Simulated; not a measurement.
## F started on an O site in cubic perovskite KTaO3, 40 atoms, charge +1

All numbers come from an electronic-structure code (PAW, plane waves, no spin–orbit coupling) at the single k point (¼, ¼, ¼) without its symmetry partners. The atoms were relaxed with PBEsol in a fixed cell; other functionals are single points on those atoms unless said otherwise. The valence top and gap of the host come from its small cell on a dense mesh, with the band extrema sought between the mesh points, lined up by the mean potential, PBEsol gap 2.13 eV, HSE06 gap 3.59 eV. The charge correction uses an assumed dielectric constant of 200.

Relaxed structure:

```
K Ta O F
1.0
     7.97088    0.00000    0.00000
     0.00000    7.97088    0.00000
     0.00000    0.00000    7.97088
K Ta O F
8 8 23 1
Direct
  0.99476 0.99496 0.99981
  0.99679 0.99697 0.49931
  0.99487 0.50423 0.99969
  0.99684 0.50235 0.49965
  0.50416 0.99495 0.99971
  0.50234 0.99682 0.49975
  0.50423 0.50441 0.99959
  0.50241 0.50257 0.50011
  0.24811 0.24939 0.23770
  0.24998 0.24992 0.76193
  0.24991 0.74918 0.25045
  0.24927 0.75001 0.74935
  0.74764 0.24897 0.24971
  0.75007 0.24969 0.74858
  0.74988 0.74884 0.24962
  0.74935 0.74976 0.74903
  0.25007 0.24990 0.99985
  0.24983 0.74972 0.99978
  0.24986 0.74991 0.49969
  0.74995 0.25003 0.00009
  0.75017 0.25004 0.50016
  0.74989 0.74999 0.00002
  0.74989 0.75001 0.49996
  0.00331 0.25026 0.25248
  0.00290 0.24970 0.74736
  0.00066 0.74999 0.24995
  0.00040 0.74974 0.74978
  0.49726 0.25030 0.25308
  0.49690 0.24964 0.74772
  0.49943 0.75008 0.24995
  0.49920 0.74996 0.74982
  0.25032 0.00309 0.25193
  0.24963 0.00269 0.74693
  0.25037 0.49708 0.25256
  0.24977 0.49668 0.74723
  0.75004 0.00068 0.25014
  0.74987 0.00050 0.74996
  0.75015 0.49952 0.25020
  0.74985 0.49924 0.75001
  0.25024 0.24980 0.49983
```

Chemical potentials μ are those of reference phases of the elements at zero temperature by the same functional (the usual solids, diamond for C, grey Sn, and the molecules H2, N2, O2, F2, Cl2, Br2 and S8).

| functional | E(defect) − E(host) − Σ nμ + q·E_VBM (eV) | monopole (eV) | alignment (eV) | formation energy at E_F = VBM (eV) | moment (μB) | wall time, shared host |
| --- | --- | --- | --- | --- | --- | --- |
| PBEsol | -2.34 | 0.01 | -0.02 | -2.35 | 0 (no spin) | 24 s on 8 threads of Neoverse-V1 (relaxation) |
| HSE06 | -3.50 | 0.01 | -0.01 | -3.50 | 0 (no spin) | 94 s on 8 threads of Neoverse-V1 |

Q: How does the monopole term follow by hand for this cubic cell?

A: q²·α·e²/(4πε₀)/(2εL) with the Madelung constant α = 2.837 and e²/4πε₀ = 14.40 eV·Å: 1 × 2.837 × 14.40 / (2 × 200 × 7.971) = 0.01 eV.

HSE06 one-electron levels near the gap (the ten most localised at most), from the host's valence top, not corrected for the charge's images:

```
level (eV)  spin  filling  atoms sharing it  element of the atom with most weight
     -0.24  both     2.00              19.2                                spread
     -0.21  both     2.00              16.9                                spread
     -0.18  both     2.00              13.3                                spread
     -0.11  both     2.00              16.2                                spread
```

All elements are taken at their own reference at once; growth conditions shift these energies, within the limits that competing phases set.

The ideal cubic host may itself distort, and that gain is in these energies.

One k point and a cell of this size can leave errors of several tenths of an eV in such numbers.
